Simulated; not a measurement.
## An O vacancy in rocksalt CdO, 63 atoms, charge +2

All numbers come from an electronic-structure code (PAW, plane waves, no spin–orbit coupling) at the single k point (¼, ¼, ¼) without its symmetry partners. The atoms were relaxed with PBEsol in a fixed cell; other functionals are single points on those atoms unless said otherwise. The valence top and gap of the host come from its small cell on a dense mesh, with the band extrema sought between the mesh points, lined up by the mean potential, PBEsol gap 0.00 eV, HSE06 gap 0.92 eV. The charge correction uses an assumed dielectric constant of 21.

Relaxed structure:

```cif
data_structure
_symmetry_space_group_name_H-M 'P 1'
_symmetry_Int_Tables_number 1
_cell_length_a 9.3811
_cell_length_b 9.3811
_cell_length_c 9.3811
_cell_angle_alpha 90.000
_cell_angle_beta 90.000
_cell_angle_gamma 90.000
_cell_volume 825.60
loop_
_atom_site_label
_atom_site_type_symbol
_atom_site_fract_x
_atom_site_fract_y
_atom_site_fract_z
_atom_site_occupancy
O1 O 0.24949 0.00037 0.99994 1
O2 O 0.24954 0.00041 0.49983 1
O3 O 0.24948 0.50045 0.99983 1
O4 O 0.74947 0.00038 0.99989 1
O5 O 0.74940 0.00042 0.49984 1
O6 O 0.74944 0.50041 0.99992 1
O7 O 0.74945 0.50037 0.49982 1
O8 O 0.00114 0.25197 0.99978 1
O9 O 0.00562 0.25656 0.49984 1
O10 O 0.00122 0.74875 0.99986 1
O11 O 0.00550 0.74439 0.49987 1
O12 O 0.49775 0.25218 0.99985 1
O13 O 0.49346 0.25641 0.49985 1
O14 O 0.49785 0.74877 0.99994 1
O15 O 0.49338 0.74430 0.49992 1
O16 O 0.00113 0.00033 0.25146 1
O17 O 0.00111 0.00041 0.74820 1
O18 O 0.00556 0.50038 0.25600 1
O19 O 0.00554 0.50042 0.74380 1
O20 O 0.49773 0.00039 0.25143 1
O21 O 0.49793 0.00051 0.74838 1
O22 O 0.49343 0.50045 0.25605 1
O23 O 0.49328 0.50047 0.74361 1
O24 O 0.24946 0.25674 0.25615 1
O25 O 0.24947 0.25644 0.74376 1
O26 O 0.24945 0.74418 0.25610 1
O27 O 0.24950 0.74430 0.74360 1
O28 O 0.74939 0.25193 0.25139 1
O29 O 0.74949 0.25211 0.74825 1
O30 O 0.74949 0.74877 0.25153 1
O31 O 0.74958 0.74881 0.74830 1
Cd1 Cd 0.99883 0.00041 0.99989 1
Cd2 Cd 0.99853 0.00033 0.49983 1
Cd3 Cd 0.99852 0.50038 0.99982 1
Cd4 Cd 0.99098 0.50051 0.49994 1
Cd5 Cd 0.50013 0.00041 0.99984 1
Cd6 Cd 0.50039 0.00049 0.49990 1
Cd7 Cd 0.50039 0.50045 0.99991 1
Cd8 Cd 0.50786 0.50031 0.49981 1
Cd9 Cd 0.24945 0.24948 0.99979 1
Cd10 Cd 0.24955 0.24196 0.50000 1
Cd11 Cd 0.24954 0.75133 0.99995 1
Cd12 Cd 0.24940 0.75885 0.49982 1
Cd13 Cd 0.74951 0.24975 0.99987 1
Cd14 Cd 0.74943 0.24947 0.49983 1
Cd15 Cd 0.74947 0.75104 0.99987 1
Cd16 Cd 0.74951 0.75132 0.49990 1
Cd17 Cd 0.24945 0.00037 0.24898 1
Cd18 Cd 0.24951 0.00046 0.75080 1
Cd19 Cd 0.24954 0.50047 0.24139 1
Cd20 Cd 0.24938 0.50034 0.75828 1
Cd21 Cd 0.74948 0.00041 0.24922 1
Cd22 Cd 0.74946 0.00039 0.75052 1
Cd23 Cd 0.74938 0.50036 0.24896 1
Cd24 Cd 0.74952 0.50045 0.75079 1
Cd25 Cd 0.99935 0.25029 0.24972 1
Cd26 Cd 0.99926 0.25019 0.74999 1
Cd27 Cd 0.99928 0.75052 0.24966 1
Cd28 Cd 0.99934 0.75063 0.75007 1
Cd29 Cd 0.49963 0.25023 0.24965 1
Cd30 Cd 0.49971 0.25029 0.75003 1
Cd31 Cd 0.49968 0.75062 0.24975 1
Cd32 Cd 0.49964 0.75056 0.74999 1
```

Chemical potentials μ are those of reference phases of the elements at zero temperature by the same functional (the usual solids, diamond for C, grey Sn, and the molecules H2, N2, O2, F2, Cl2, Br2 and S8).

| functional | E(defect) − E(host) − Σ nμ + q·E_VBM (eV) | monopole (eV) | alignment (eV) | formation energy at E_F = VBM (eV) | moment (μB) | wall time, shared host |
| --- | --- | --- | --- | --- | --- | --- |
| PBEsol | 1.14 | 0.41 | -0.15 | 1.40 | 0 (no spin) | 4.6 s on NVIDIA GB300 (relaxation) |
| HSE06 | -0.52 | 0.41 | -0.11 | -0.22 | 0 (no spin) | 31 s on NVIDIA GB300 |

How does the monopole term follow by hand for this cubic cell?

q²·α·e²/(4πε₀)/(2εL) with the Madelung constant α = 2.837 and e²/4πε₀ = 14.40 eV·Å: 4 × 2.837 × 14.40 / (2 × 21 × 9.381) = 0.41 eV.

HSE06 one-electron levels near the gap (the ten most localised at most), from the host's valence top, not corrected for the charge's images:

```tsv
level (eV)	spin	filling	atoms sharing it	element of the atom with most weight
-0.29	both	2.00	29.8	spread
-0.29	both	2.00	29.9	spread
-0.20	both	2.00	36.8	spread
-0.19	both	2.00	31.6	spread
-0.19	both	2.00	31.7	spread
```

All elements are taken at their own reference at once; growth conditions shift these energies, within the limits that competing phases set.

One k point and a cell of this size can leave errors of several tenths of an eV in such numbers.
